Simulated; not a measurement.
The calculation used DFT PBE, scalar-relativistic, plane waves, PAW. Cutoff 420 eV, Γ-centred meshes of about 0.25 Å⁻¹ or finer for metals and 0.3 Å⁻¹ for insulators (2π included), Gaussian smearing. These runs have no spin polarisation.

Temperature and zero-point effects are left out.

Two relaxed structures of TiBrF3:

1. Space group P4/nmm (No. 129), tetragonal, a = 3.929 Å, c = 13.348 Å. Around Ti lie 1 F at 1.78 Å, 4 F at 1.96 Å and 1 Br at 2.41 Å; Br is surrounded by 1 Ti at 2.41 Å; around F on a site of symmetry 4mm lies 1 Ti at 1.78 Å; F on a site of symmetry 2mm has 2 Ti at 1.96 Å.

2. Space group R3m (No. 160), trigonal, a = 7.813 Å, c = 8.229 Å. Around Ti lie 3 F at 1.76 Å and 1 Br at 2.35 Å; Br is surrounded by 1 Ti at 2.35 Å; around F lies 1 Ti at 1.76 Å.

Question: Which is lower in energy, and by how much?

Answer: Cell 2 is lower, by 23 meV/atom. Cell 1 has space group P4/nmm (No. 129), 20.6 Å³/atom and a gap of 0.84 eV on its mesh; cell 2 has space group R3m (No. 160), 29.0 Å³/atom and a gap of 3.63 eV. Counting Br or F atoms around Ti (for each partner element, those within 1.25 times its shortest distance or 1.15 times the sum of covalent radii, where it is the nearest in units of that sum or under 1.3), cell 1 has Ti 6 and cell 2 has Ti 4. Both come from trial cells of a structure search.

Weakly bound directions are ill-defined at this level, which has no dispersion term (P4/nmm, R3m), and this can change margins and order among such cells. Kohn–Sham gaps at this level usually fall short of measured ones. Trial moments fell under 0.15 μB along the way in P4/nmm and R3m; another start might hold them. With atoms moved at random, cell 2 came back. Cell 1 had no clear such test and can be a saddle point.

Run times: 4 of the runs behind this (PBE cell relaxation; inputs of 5 to 10 atoms) took 20 to 57 s of wall time each, on one thread of Arm Neoverse V2. Launch command: `dft run input.yaml --threads 1 --pin off --max-ram 2560MiB --backend cpu --events-out ev --progress --plain --runs-dir out`. The hosts were shared, so the times are rough. The program was a development build.
